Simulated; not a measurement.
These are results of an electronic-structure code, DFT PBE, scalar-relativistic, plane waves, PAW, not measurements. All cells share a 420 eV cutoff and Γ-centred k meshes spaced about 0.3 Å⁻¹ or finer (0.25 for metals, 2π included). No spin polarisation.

These are static total energies at zero pressure.

Two relaxed structures of Na2ZnCu4:

A. Space group P6/mmm (No. 191), hexagonal, a = 4.233 Å, c = 9.547 Å. Na is surrounded by 1 Zn at 2.90 Å and 6 Cu at 3.08 Å; Zn is surrounded by 6 Cu at 2.44 Å and 2 Na at 2.90 Å; Cu on its first site has 3 Cu at 2.44 Å and 3 Zn at 2.44 Å; Cu on its second site is surrounded by 3 Cu at 2.44 Å and 6 Na at 3.08 Å.

B. Space group P6/mmm (No. 191), hexagonal, a = 5.117 Å, c = 5.036 Å. Around Na lie 9 Cu at 2.92–2.95 Å and 3 Na at 2.95 Å; around Zn lie 8 Cu at 2.52–2.56 Å; Cu on a site of symmetry mmm has 2 Zn at 2.56 Å, 4 Cu at 2.56 Å and 4 Na at 2.92 Å; around Cu on a site of symmetry 6/mmm lie 2 Zn at 2.52 Å and 6 Na at 2.95 Å.

Question: Which would you expect to be lower, and how large is the difference?

Answer: B is lower, by 37 meV/atom. A has space group P6/mmm (No. 191), 21.2 Å³/atom and no gap on its mesh; B has space group P6/mmm (No. 191), 16.3 Å³/atom and no gap. Counting all near atoms (those within 1.25 times the shortest distance at each site; a plus sign parts nearer from farther groups; a slash parts the counts of unlike sites), A has Na 7, Zn 6+2, Cu 3/6 and B has Na 12, Zn 8, Cu 2+6/6+4. The denser one is the lower, and pressure would at first widen the difference. Even the lower one lies +0.20 eV/atom against the reference forms of the elements (uncorrected), so neither is stable at this level. Both come from trial cells of a structure search, whose lowest cell (P6/mmm, 21.6 Å³/atom) lies 57 meV/atom below the lower of the two.

Cells relaxed within their symmetry can be saddle points. Some types were kept out of the candidates beforehand, so the set may lack a known form.

Run times: 3 of the runs behind this (PBE cell relaxation; inputs of 7 atoms) needed 44 s to 2.9 min of wall time each, on one thread of Arm Neoverse V2. Launch command: `dft run input.yaml --threads 1 --pin off --max-ram 2560MiB --backend cpu --events-out ev --progress --plain --runs-dir out`. The hosts were shared, so the times are rough. The program was a development build.
